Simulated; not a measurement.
This trial cell of Si2Sn3 was written down by chemical analogy (R-3m, No. 166). Its size is a guess.

```
CELL_PARAMETERS angstrom
1.95000 1.12583 8.26667
-1.95000 1.12583 8.26667
0.00000 -2.25167 8.26667
ATOMIC_POSITIONS crystal
Si 0.40000 0.40000 0.40000
Si 0.60000 0.60000 0.60000
Sn 0.79000 0.79000 0.79000
Sn 0.21000 0.21000 0.21000
Sn 0.00000 0.00000 0.00000
```

Computed with an electronic-structure code, DFT PBE, scalar-relativistic, plane waves, PAW. Cutoff 420 eV, Gaussian smearing, Γ-centred meshes. Cell and atoms relax first on a coarse mesh, the cell is then made exact in the group found at 0.06 to 0.08 Å, and last on a converged mesh; the steps can't lower the symmetry of their start. No spin polarisation.

A guess keeps its type if space group and coordination stay and the shape of the cell changes little (axis ratios within about 15 %, angles within 6°); the volume may change.

Problem. Will the relaxed cell still be of the starting type?

Solution. It keeps its type. The symmetry stays R-3m (No. 166). The end has the tetradymite type. The volume per atom grows by 11.5 %, from 21.8 to 24.3 Å³. The shortest distance goes from 2.65 Å (Si–Sn) to 2.74 Å (Si–Sn). The ratio c/a of the conventional cell changes by a factor of 0.98. Counting neighbours within 15 % of an atom's shortest distance, the start has Si 6, Sn 3/6 and the end Si 6, Sn 3/6.

The zero of energy is the elements' standard structures at the same level; no fitted shifts are applied. The references include grey tin.

Problem. At what energy does it end?

Solution. +0.26 eV/atom. It can't be a ground state, since the elements alone are lower.

The last run used a 12×12×12 mesh for its 5-atom cell and Gaussian smearing of 0.10 eV. Symmetry constrained the relaxation, so the result can be a saddle point. Another cell of the same search, in R-3m, lies 102 meV/atom lower, so this cell isn't the stable form at this level.

In counts of neighbours, a slash parts the counts of unlike sites.

Time and hardware: 3 of the runs behind this (PBE cell relaxation; inputs of 5 to 10 atoms) needed 12 s to 2.4 min of wall time each, on 1 to 4 threads of Arm Neoverse V2 or Intel Xeon Platinum 8488C (Sapphire Rapids). Launch command of the longest: `dft run input.yaml --threads 1 --pin off --max-ram 2560MiB --backend cpu --events-out ev --progress --plain --runs-dir out`. The hosts were shared, so the times are rough. The program was a development build.
